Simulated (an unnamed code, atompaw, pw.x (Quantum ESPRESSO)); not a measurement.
copper (Cu): does the PAW (atompaw) potential hold in the solid?

copper (Cu), PAW, made with atompaw 4.2.0.5 (LDA (PW92), scalar-relativistic). Core [Ar], reference 3d10 4s1 4p0. Waves: 4s (bound): rc 2.00 bohr; 4s channel at 1.25 Ry: rc 2.00 bohr; 4p (bound, empty): rc 3.00 bohr; 4p channel at 3.9 Ry: rc 3.00 bohr; 3d (bound): rc 1.35 bohr; 3d channel at 0.5 Ry: rc 1.35 bohr. Local part: bessel scheme, radius 2.40 bohr. Core correction: smooth core density matched at 2.70 bohr. Augmentation charge: sinc compensation charge, radius 2.15 bohr; PAW radius 3.00 bohr; waves and projectors: custom rrkj gramschmidtortho.

Atomic tests: cutoffs needed: 60 Ry and 110 Ry (the cutoffs (Ry, on a coarse ladder) from which the occupation-weighted sum of valence levels, in a spherical-Bessel basis at the reference potential, stays within 10 and 1 mRy of its value at 400 Ry); ghost test: no extra level below or beside the all-electron valence levels (s, p, d, f tested) (spherical-Bessel basis up to 400 Ry, 20 bohr box); lowest eigenvalue of the overlap operator: 0.64 (s channel).

Crystal test: fcc Cu in pw.x 7.5, no spin, 16³ k-points, Fermi–Dirac smearing 0.01 Ry, cutoffs 135/900 Ry. The reference is all-electron LAPW (unnamed code) with the same functional, mesh and smearing; V0 and B0 come from Birch–Murnaghan fits to the pressures at five volumes. Errors are pseudo minus all-electron; Δ is the rms difference of the E(V) curves that follow from these fits, minima aligned, over ±6 % about the mean V0. Mesh and smearing are coarse, so the numbers serve the comparison and aren't converged zero-temperature values; the lattice is a test structure that the element need not adopt.

All-electron: a0 = 3.519 Å (V0 = 10.89 Å³/atom), B0 = 188.6 GPa.

Task: How far does the potential miss the all-electron equation of state?

Result: mean pressure error (GPa): +3.25; a0 (Å): 3.538; a0 error (%): +0.54; B0 error (%): +1.5; Δ (meV/atom): 7.5. The largest radius (3.00 bohr) exceeds half the bond length (2.35 bohr), so the spheres overlap, which is one possible source of error among others. This is a poor potential for the solid.

```tsv
V (Å³/atom)	P all-electron (GPa)	P pseudo (GPa)
10.381	10.23	14.51
10.654	4.41	8.09
10.927	-0.60	2.57
11.200	-4.91	-2.18
11.473	-8.61	-6.25
```

Task: At the middle volume, how do free energy and pressure move when the wave cutoff is lowered (ecutrho held at 900 Ry)?

Result:

```tsv
cutoff (Ry)	shift of F (meV/atom)	shift of P (GPa)
61	+118.9	-2.47
81	+61.8	-3.68
108	+5.4	+0.40
```

Input at the middle volume:

```
&control
  calculation='scf', prefix='x', pseudo_dir='./', outdir='./tmp', tstress=.true., disk_io='low'
/
&system
  ibrav=0, nat=1, ntyp=1, ecutwfc=135, ecutrho=900, nbnd=13,
  occupations='smearing', smearing='fd', degauss=0.01
/
&electrons
  conv_thr=1e-09, mixing_beta=0.4, electron_maxstep=70
/
ATOMIC_SPECIES
Cu 1.0 Cu.UPF
CELL_PARAMETERS angstrom
  0.00000000 1.76126072 1.76126072
  1.76126072 0.00000000 1.76126072
  1.76126072 1.76126072 0.00000000
ATOMIC_POSITIONS crystal
Cu 0.0000 0.0000 0.0000
K_POINTS automatic
16 16 16 0 0 0
```

```bash
pw.x < Cu.scf.in > Cu.scf.out
```

Lines of the output:

```
Message from routine setup:
     using ibrav=0 with symmetry is DISCOURAGED, use correct ibrav instead
     lattice parameter (alat)  =       4.7069  a.u.
     unit-cell volume          =      73.7391 (a.u.)^3
     number of electrons       =        11.00
     number of Kohn-Sham states=           13
     kinetic-energy cutoff     =     135.0000  Ry
     charge density cutoff     =     900.0000  Ry
     scf convergence threshold =      1.0E-09
     Exchange-correlation= SLA PW NOGX NOGC
     number of k points=   145  Fermi-Dirac smearing, width (Ry)=  0.0100
     iteration #  1     ecut=   135.00 Ry     beta= 0.40
     total energy              =    -208.00069604 Ry
     estimated scf accuracy    <       0.22390661 Ry
     iteration #  2     ecut=   135.00 Ry     beta= 0.40
     total energy              =    -208.08178775 Ry
     estimated scf accuracy    <       0.04499188 Ry
     iteration #  3     ecut=   135.00 Ry     beta= 0.40
     total energy              =    -208.11112718 Ry
     estimated scf accuracy    <       0.00515749 Ry
     iteration #  4     ecut=   135.00 Ry     beta= 0.40
     total energy              =    -208.11100856 Ry
     estimated scf accuracy    <       0.00051649 Ry
     iteration #  5     ecut=   135.00 Ry     beta= 0.40
     total energy              =    -208.11113811 Ry
     estimated scf accuracy    <       0.00003048 Ry
     iteration #  6     ecut=   135.00 Ry     beta= 0.40
     total energy              =    -208.11114739 Ry
     estimated scf accuracy    <          7.1E-09 Ry
     iteration #  7     ecut=   135.00 Ry     beta= 0.40
     total energy              =    -208.11114741 Ry
     estimated scf accuracy    <       0.00000002 Ry
     iteration #  8     ecut=   135.00 Ry     beta= 0.40
     total energy              =    -208.11114742 Ry
     estimated scf accuracy    <       0.00000002 Ry
     iteration #  9     ecut=   135.00 Ry     beta= 0.40
     the Fermi energy is    16.5863 ev
!    total energy              =    -208.11114742 Ry
     estimated scf accuracy    <          1.0E-10 Ry
     smearing contrib. (-TS)   =      -0.00132448 Ry
     The total energy is F=E-TS. E is the sum of the following terms:
     one-electron contribution =     -27.47037743 Ry
     hartree contribution      =      13.86301583 Ry
     xc contribution           =     -12.97437962 Ry
     ewald contribution        =     -83.34108181 Ry
     one-center paw contrib.   =     -98.18699992 Ry
     convergence has been achieved in   9 iterations
          total   stress  (Ry/bohr**3)                   (kbar)     P=       25.68
```

The run at the middle volume (145 k-points, 9 iterations) took about 57 s on one core of a shared host (Intel(R) Xeon(R) Platinum 8259CL CPU @ 2.50GHz, 96 threads, 755 GiB, load 39).
